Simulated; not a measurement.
Method: DFT PBE, scalar-relativistic, plane waves, PAW. All cells share a 420 eV cutoff and Γ-centred k meshes spaced about 0.3 Å⁻¹ or finer (0.25 for metals, 2π included). No spin polarisation.

These are static total energies at zero pressure.

Two relaxed structures of Ge5Pt:

A.

Space group R-3m:H (No. 166). a = 4.658 Å, b = 4.658 Å, c = 18.973 Å, α = 90.00°, β = 90.00°, γ = 120.00°
```csv
atom,site,symmetry,x,y,z
Ge,6c,3m,0.6667,0.3333,0.9725
Ge,6c,3m,0.0000,0.0000,0.8663
Ge,3b,-3m,0.6667,0.3333,0.8333
Pt,3a,-3m,0.0000,0.0000,0.0000
```

B.

Space group C2/m (No. 12). a = 6.264 Å, b = 6.247 Å, c = 6.235 Å, α = 90.00°, β = 92.35°, γ = 90.00°
```csv
atom,site,symmetry,x,y,z
Ge,8j,1,0.7519,0.2547,0.7347
Ge,2a,2/m,0.0000,0.0000,0.0000
Pt,2d,2/m,0.0000,0.5000,0.5000
```

Question: Which placement of the atoms is lower in energy, and by how much?

Answer: They are level within the accuracy (4 meV/atom apart, with B the lower in these runs). The two share one framework of sites and differ in which element sits where. A has space group R-3m (No. 166), 19.8 Å³/atom and no gap on its mesh; B has space group C2/m (No. 12), 20.3 Å³/atom and no gap. Counting Ge atoms around Pt (those within 1.25 times the shortest such distance or 1.15 times the sum of covalent radii, 1.27 where that leaves under three), A and B both have Pt 8. In A, Ge on a site of symmetry 3m is surrounded by 1 Ge at 2.64 Å, 3 Pt at 2.74 Å, 3 Ge at 2.88 Å and 3 Ge at 3.36 Å; Ge on a second site of symmetry 3m has 1 Pt at 2.54 Å, 3 Ge at 2.76 Å, 3 Ge at 2.97 Å and 3 Ge at 3.36 Å; Pt is surrounded by 2 Ge at 2.54 Å and 6 Ge at 2.74 Å; 1 more site not described. In B, around Ge on a site of symmetry 1 lie 2 Pt at 2.64–2.66 Å and 8 Ge at 2.73–3.31 Å; Ge on a site of symmetry 2/m has 8 Ge at 2.73–2.79 Å; Pt has 8 Ge at 2.64–2.66 Å. Both come from trial cells of a structure search, whose lowest cell (P-3m1, 22.0 Å³/atom) lies 104 meV/atom below the lower of the two.

The k mesh leaves some 4 meV/atom of noise in the energy of each metallic cell. These runs have no spin–orbit coupling, which can matter for Pt. Cells relaxed within their symmetry can be saddle points.

Timing: 3 of the runs behind this (PBE cell relaxation; inputs of 6 to 12 atoms) took 7.5 to 10 min of wall time each, on one thread of Arm Neoverse V2. Launch command: `dft run input.yaml --threads 1 --pin off --max-ram 2560MiB --backend cpu --events-out ev --progress --plain --runs-dir out`. The hosts were shared with other jobs. The program was a development build.
